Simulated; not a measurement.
TlBr (rocksalt), relaxed with r2SCAN in a plane-wave code. It is cubic, Fm-3m (No. 225); a = 6.681 Å in the conventional setting, 37.28 Å³ an atom. Tl is surrounded by 6 Br at 3.34 Å; Br is surrounded by 6 Tl at 3.34 Å.

The axes x, y and z are those of this cell:
```
Tl Br
1.0
     0.00000    3.34072    3.34072
     3.34072    0.00000    3.34072
     3.34072    3.34072    0.00000
Tl Br
1 1
Direct
  0.00000 0.00000 0.00000
  0.50000 0.50000 0.50000
```

Unstrained: PBE gives a direct gap of 2.168 eV at L. With r2SCAN the gap is 2.504 eV and direct, at L. The HSE06 gap is direct at L: 2.863 eV. Meshes: PBE 6×6×6, r2SCAN 6×6×6, HSE06 4×4×4. Strains are changes of length per length, and xy shears are angles. After each strain the atoms were relaxed again with r2SCAN within the symmetry that the strain leaves, so tilts or polar shifts that break it weren't tested; points keep the names that they have in the unstrained zone. Values at 0 K without nuclear motion; spin polarisation is off, and the phase may be a hypothetical one.

Question: Apply uniaxial +3.28 % along z, other directions held. How far does the gap move, against the unstrained cell?

Answer: PBE: the gap goes from 2.168 to 2.263 eV (+0.095 eV). r2SCAN: the gap goes from 2.504 to 2.603 eV (+0.099 eV). HSE06: the gap goes from 2.863 to 2.976 eV (+0.113 eV). The r2SCAN energy rises by 4.6 meV an atom.

Question: Estimate what epitaxial -3.07 % in the xy plane, free normal strain +1.08 % does to the gap.

Answer: PBE: the gap goes from 2.168 to 1.956 eV (-0.212 eV). r2SCAN: the gap goes from 2.504 to 2.282 eV (-0.222 eV). HSE06: the gap goes from 2.863 to 2.617 eV (-0.246 eV). The r2SCAN energy rises by 12.8 meV an atom.

Question: Estimate what xy shear, engineering strain (angle) +2.69 % does to the gap.

Answer: PBE: the gap goes from 2.168 to 2.114 eV (-0.054 eV); it turns from direct (L) to indirect (L → L [(0, 1/2, 0)]). r2SCAN: the gap goes from 2.504 to 2.445 eV (-0.059 eV); it turns from direct (L) to indirect (L → L [(0, 1/2, 0)]). HSE06: the gap goes from 2.863 to 2.804 eV (-0.059 eV); it turns from direct (L) to indirect (L → L [(0, 1/2, 0)]). The r2SCAN energy rises by 0.2 meV an atom.

Spin-orbit coupling is left out; in compounds of Pb, Bi, Tl or Hg it can lower a gap by up to about 1 eV, split its edges or invert the bands.

The meshes of the hybrids are coarse, so their gaps aren't converged to the digits shown.

Run times: 15 timed runs behind this (inputs of 2 atoms) took 1.5 s to 1.9 min of wall time each (median 6.9 s), on 2 to 4 threads of Arm Neoverse V1 (where recorded). Of these: PBE band structure, 1.5 s on 2 threads; PBE single point (3 runs), 2.7 to 3.9 s each on 4 threads; r2SCAN single point (4 runs), 2.3 to 8.1 s each on 2 to 4 threads; r2SCAN relaxation, 6.9 s on 2 threads; PBE relaxation, 7.7 s on 2 threads; HSE06 single point (4 runs), 25 s to 1.9 min each on 2 to 4 threads. Launch command of the longest: `dft run input.yaml --threads 4 --pin off --max-ram 3686MiB --backend cpu --events-out ev --progress --plain --runs-dir out`. The times give a sense of scale, and aren't a controlled comparison. Some hosts were shared, so the times are rough. The program was a development build.
